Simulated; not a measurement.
Gradients and hyperfine constants around a point defect in AlN with an Al vacancy

Defect: an Al vacancy, cell charge -2, 47 atoms; a supercell of AlN (wurtzite type, P6_3mc) built from a structure deposited in the COD, with the ions relaxed around the defect (PBE).

```
Al N
1.0
     9.33900    0.00000    0.00000
    -3.11300    5.39187    0.00000
     0.00000    0.00000    9.96200
Al N
23 24
Direct
  0.11172 0.33390 0.49133
  0.10688 0.83037 0.00161
  0.11173 0.83375 0.49912
  0.44194 0.33059 0.00013
  0.44501 0.33283 0.50016
  0.44459 0.83638 0.99890
  0.44540 0.83533 0.50010
  0.78254 0.33149 0.99875
  0.77842 0.33346 0.49982
  0.77896 0.83852 0.99824
  0.77760 0.83334 0.49968
  0.22092 0.16856 0.24815
  0.22067 0.16561 0.75017
  0.22121 0.66292 0.24745
  0.22084 0.66594 0.75063
  0.55686 0.16783 0.24844
  0.55687 0.16797 0.75321
  0.55510 0.66650 0.24850
  0.55642 0.66774 0.75152
  0.89321 0.16941 0.24585
  0.89120 0.16816 0.75396
  0.88898 0.66680 0.24875
  0.88879 0.66642 0.75031
  0.11297 0.33459 0.21366
  0.11199 0.33432 0.68603
  0.11042 0.83291 0.19238
  0.10840 0.83132 0.68734
  0.44506 0.33317 0.19165
  0.44614 0.33476 0.68981
  0.44585 0.83545 0.19083
  0.44659 0.83541 0.69000
  0.77842 0.33430 0.19128
  0.77792 0.33471 0.68901
  0.77669 0.83153 0.19088
  0.77758 0.83154 0.68903
  0.22520 0.16443 0.44199
  0.23116 0.14549 0.93445
  0.22556 0.67372 0.44166
  0.23278 0.70381 0.93463
  0.55688 0.16817 0.43973
  0.55990 0.17403 0.94295
  0.55508 0.66615 0.43989
  0.55197 0.66223 0.94174
  0.88499 0.16332 0.44088
  0.87062 0.15130 0.93522
  0.88875 0.66676 0.43945
  0.88646 0.66515 0.94073
```

Sites (sets of like atoms) are named by element and the number of their first atom in this list.

The vacancy sits at fractional position (0.1111, 0.3333, 0.0000).

All values are calculated (DFT, r2SCAN, plane waves and PAW, scalar-relativistic, collinear spin, 500 eV cutoff, Γ-centred 3×4×2 k-points, Fermi–Dirac smearing 0.01 eV, cell charge -2), not measured. Start moments as typed (μB): 0 0 0 0 0 0 0 0 0 0 0 0 0 0 0 0 0 0 0 0 0 0 0 0.5 0 0 0 0 0 0 0 0 0 0 0 0 0.5 0 0.5 0 0 0 0 0 0.5 0 0 by atom.

Conventions: |V_zz| ≥ |V_yy| ≥ |V_xx|, η = (V_xx − V_yy)/V_zz, C_Q = eQV_zz/h.

Moments used: Q(14N) = 20.44 mb; Q(27Al) = 146.6 mb.

A_iso = (2μ₀/3) g_e μB g_N μN ρ_s(0)/(2S h), the Fermi-contact part, from the all-electron spin density at the nucleus; none is given for heavy atoms that carry spin.

The last gradient column comes from a run on the pure host: its own cell of 4 atoms at the same lattice, r2SCAN, 12×12×7 k-points, ions relaxed with PBE. Small differences can come from the two k-meshes.

(1) What gradients do the nuclei at and around the defect feel?

## Answers

(1) The cell carries 1 unpaired electron (S = 1/2).

```tsv
site	atoms alike	distance (Å)	V_zz (10²¹ V/m²)	η	C_Q (MHz)	V_zz (η) in the pure host	m (μB)	A_iso (MHz)
N45	1	2.05	-1.15	0.56	-0.571	-0.028 (0.00)	0.03	3.1 (14N)
N37	1	2.09	5.07	0.16	2.50	-0.028 (0.00)	0.35	21.7 (14N)
N39	1	2.10	4.49	0.13	2.22	-0.028 (0.00)	0.32	19.6 (14N)
N24	1	2.13	-1.13	0.12	-0.560	-0.028 (0.00)	0.03	2.8 (14N)
Al20	1	3.02	-2.68	0.58	-9.50	0.49 (0.00)	0.00	-1.3 (27Al)
Al21	1	3.03	-2.30	0.27	-8.16	0.49 (0.00)	0.00	-1.9 (27Al)
Al14	1	3.04	-2.59	0.52	-9.19	0.49 (0.00)	0.00	-1.2 (27Al)
Al12	1	3.04	-2.55	0.51	-9.05	0.49 (0.00)	0.00	-1.2 (27Al)
Al8	1	3.06	-2.39	0.45	-8.49	0.49 (0.00)	0.00	-5.2 (27Al)
Al7	1	5.88	-0.50	0.49	-1.79	0.49 (0.00)	0.00	-0.3 (27Al)
N40	1	6.46	0.19	0.57	0.093	-0.028 (0.00)	0.00	-0.1 (14N)
```

The nearest sites are listed, then the nearest (where missing) and the farthest of each element: 11 of 47 sites, with |V_zz| up to 2.57 on the others.

Against the pure host, among the host's own atoms, the gradient tensor moves most on N37 at 2.09 Å, by 5.05 along its most changed direction (V_zz from -0.028 to 5.07); on N40, the farthest listed (6.46 Å), it moves by 0.17. On Al20, Al14, Al12, Al8 and Al7 the largest value lies along another axis than in the host, so the two V_zz can't be compared directly. On Al21 the defect's part outweighs the host's, and V_zz turns sign along the same axis.

The defect repeats with the cell of 47 atoms, so it feels its images. Al7 and N40 lie about as near to a second image as to the first, so V_zz and η there (zeros too) aren't those beside a lone defect. A uniform background compensates the cell's charge. The program didn't check the stability of this electronic state in full, so a lower one may lie near. With these PAW files V_zz is typically within 2 to 3 % of all-electron values, but misses above 10 % occur on Al. With a gap of 0.5 eV on this mesh, small gradients can still move by 0.1 × 10²¹ V/m² or more as the k-mesh gets denser. At these positions the forces reach 0.2 eV/Å with r2SCAN. Semilocal functionals spread defect spins too far and underestimate core polarisation.

Hardware: 4 threads of Arm Neoverse V1 (aarch64; 8 cores open to the job, memory cap 10.0 GiB, no GPU), a shared host with a load of 0.6 a core. Wall time 5.7 min, CPU time 22 min, peak memory 3.8 GiB.
